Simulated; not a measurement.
Method: DFT PBE, scalar-relativistic, plane waves, PAW. All cells share a 420 eV cutoff and Γ-centred k meshes spaced at most about 0.3 Å⁻¹ (2π included). No spin polarisation.

Temperature and zero-point effects are left out.

Two relaxed structures of Sn2PbS3:

A.

```
CELL_PARAMETERS angstrom
5.97063 0.00000 0.00000
0.00999 6.09748 0.00000
2.75143 0.07027 8.93645
ATOMIC_POSITIONS crystal
Sn 0.63897 0.01707 0.67785
Sn 0.13945 0.48420 0.67597
Sn 0.31223 0.02223 0.34670
Sn 0.81267 0.47693 0.34503
Pb 0.98994 0.01046 0.00715
Pb 0.49057 0.48961 0.00564
S 0.86726 0.04730 0.32852
S 0.36768 0.45172 0.32613
S 0.50419 0.01505 0.98628
S 0.00470 0.48426 0.98348
S 0.18612 0.04956 0.65982
S 0.68624 0.45164 0.65742
```

B.

```
CELL_PARAMETERS angstrom
-2.08863 2.08863 8.86024
2.08863 -2.08863 8.86024
2.08863 2.08863 -8.86024
ATOMIC_POSITIONS crystal
Sn 0.66785 0.66785 0.00000
Sn 0.33215 0.33215 0.00000
Pb 0.00000 0.00000 0.00000
S 0.82990 0.82990 0.00000
S 0.50000 0.50000 0.00000
S 0.17010 0.17010 0.00000
```

**Question.** Which would you expect to be lower, and how large is the difference?

**Answer.** A is lower, by 10 meV/atom. A has Sn and Pb ordered on rock salt sites, space group P1 (No. 1), 27.1 Å³/atom and a gap of 0.81 eV on its mesh; B has Sn and Pb ordered on rock salt sites, space group I4/mmm (No. 139), 25.8 Å³/atom and a gap of 0.16 eV. Counting S atoms around Pb and Sn (those within 1.25 times the shortest such distance or 1.15 times the sum of covalent radii, 1.27 where that leaves under three; a plus sign parts nearer from farther groups), A has Sn 3+2, Pb 6 and B has Sn 6, Pb 6. The lower one is the more open, so pressure narrows the difference. In A, around Sn on its first site lie 3 S at 2.66–2.76 Å, 2 S at 3.15–3.23 Å and 1 S at 3.46 Å; Pb on its first site has 6 S at 2.89–3.22 Å; S on its first site has 2 Sn at 2.64–2.72 Å, 1 Pb at 2.89 Å and 2 Sn at 3.15–3.27 Å; 9 more sites not described. In B, around Sn lie 6 S at 2.87–2.97 Å; Pb has 6 S at 2.95–3.01 Å; around S on a site of symmetry 4mm lie 5 Sn at 2.87–2.95 Å and 1 Pb at 3.01 Å; 1 more site not described. Origin: A, invented, then shaken at random and relaxed again; B, invented. Shaken at random and relaxed again, B falls into A, 10 meV/atom lower, so it is a saddle point or a shallow minimum.

These runs have no spin–orbit coupling, which can matter for Pb. Kohn–Sham gaps at this level usually fall short of measured ones. The missing spin–orbit coupling can work the other way here. Cells without such a test can be saddle points.
